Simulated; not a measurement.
This script drives the program through its Python package.

The script, `al3pd_prototypes.py`:
```python
import csv
import warnings

import dft as az
import numpy as np
import spglib

XC = "pbe"
CUTOFF = 460
K_SPACING = 0.33
OCCUPATIONS = "fermi_dirac"
SMEARING_WIDTH = 0.05


def reo3(a_site, b_site, a):
    return (
        az.Lattice.cubic(a)
        .space_group(221)
        .atom(a_site, (0, 0, 0))
        .atom(b_site, (0.5, 0, 0))
    )


def fe3al(first, second, a):
    return (
        az.Lattice.fcc(a)
        .space_group(225)
        .atom(first, (0, 0, 0))
        .atom(second, (0.5, 0.5, 0.5))
        .atom(second, (0.25, 0.25, 0.25))
        .primitive()
    )


def cu3au(a_site, b_site, a):
    return (
        az.Lattice.cubic(a)
        .space_group(221)
        .atom(a_site, (0, 0, 0))
        .atom(b_site, (0, 0.5, 0.5))
    )


def solve(name, crystal):
    calc = (
        crystal.calculation()
        .functional(XC)
        .basis(CUTOFF)
        .kpoints(spacing=K_SPACING)
        .occupations(OCCUPATIONS, width=SMEARING_WIDTH)
        .stress()
        .band_table()
    )
    calc = calc.relax(force_tolerance=0.03, cell=True)
    return calc.run(threads=1)


def pressure_gpa(outcome):
    return float(np.trace(outcome.report["stress_gpa"]) / 3)


def volume_per_atom(outcome):
    return abs(np.linalg.det(outcome.lattice.cell_ang)) / len(outcome.lattice.sites)


def space_group(outcome):
    sites = outcome.report["lattice"]["sites"]
    kinds = sorted({site["symbol"] for site in sites})
    cell = (outcome.lattice.cell_ang, [site["position_frac"] for site in sites], [kinds.index(site["symbol"]) for site in sites])
    return spglib.get_spacegroup(cell, symprec=0.01)

warnings.simplefilter("ignore", az.DeckWarning)

phases = {}
phases["ReO3"] = reo3("Pd", "Al", 4.31)
phases["Fe3Al"] = fe3al("Pd", "Al", 6.27)
phases["Cu3Au"] = cu3au("Pd", "Al", 3.95)

done = {}
for name, crystal in phases.items():
    try:
        done[name] = solve(name, crystal)
    except az.NonConvergedError as error:
        print(name, "did not converge:", str(error)[:120])

energy = {name: o.report["energy_sigma0_ev"] / len(o.lattice.sites) for name, o in done.items()}
lowest = min(energy.values())
rows = [(name, len(o.lattice.sites), 1000 * (energy[name] - lowest), pressure_gpa(o), volume_per_atom(o), space_group(o)) for name, o in done.items()]
rows.sort(key=lambda row: row[2])
with open("prototypes.csv", "w", newline="") as handle:
    writer = csv.writer(handle)
    writer.writerow(["phase", "atoms", "dE (meV/atom)", "P (GPa)", "V (A^3/atom)", "space group"])
    writer.writerows([round(v, 4) if isinstance(v, float) else v for v in row] for row in rows)
print(open("prototypes.csv").read())
print("lowest in energy:", rows[0][0])
```

It is started by `python al3pd_prototypes.py`. How long does it take on 1 thread of Arm Neoverse V1, on a shared host, and how much memory does it need?

It took about 25 s, with a peak of 0.42 GiB, for 3 runs of the engine.

Output of `python al3pd_prototypes.py`:
```text
phase,atoms,dE (meV/atom),P (GPa),V (A^3/atom),space group
Cu3Au,4,0.0,-0.0038,15.5483,Pm-3m (221)
Fe3Al,4,83.2388,-0.0186,15.7365,Fm-3m (225)
ReO3,4,399.6166,0.0053,26.916,Pm-3m (221)

lowest in energy: Cu3Au
```

Notes:
- The run is spin-unpolarised.
- For the metals among these phases the mesh is modest: differences between phases can be off by up to 40 meV an atom.
- Pressure is positive in compression.
- The cells are built on prototypes, so most aren't the phase found in nature. Rows bear the name of their start, and a relaxation keeps or raises the symmetry. Differences under about 40 meV an atom lie within the error of mesh and functional.

(Lines on the test bed's own set-up are left out of the output.)
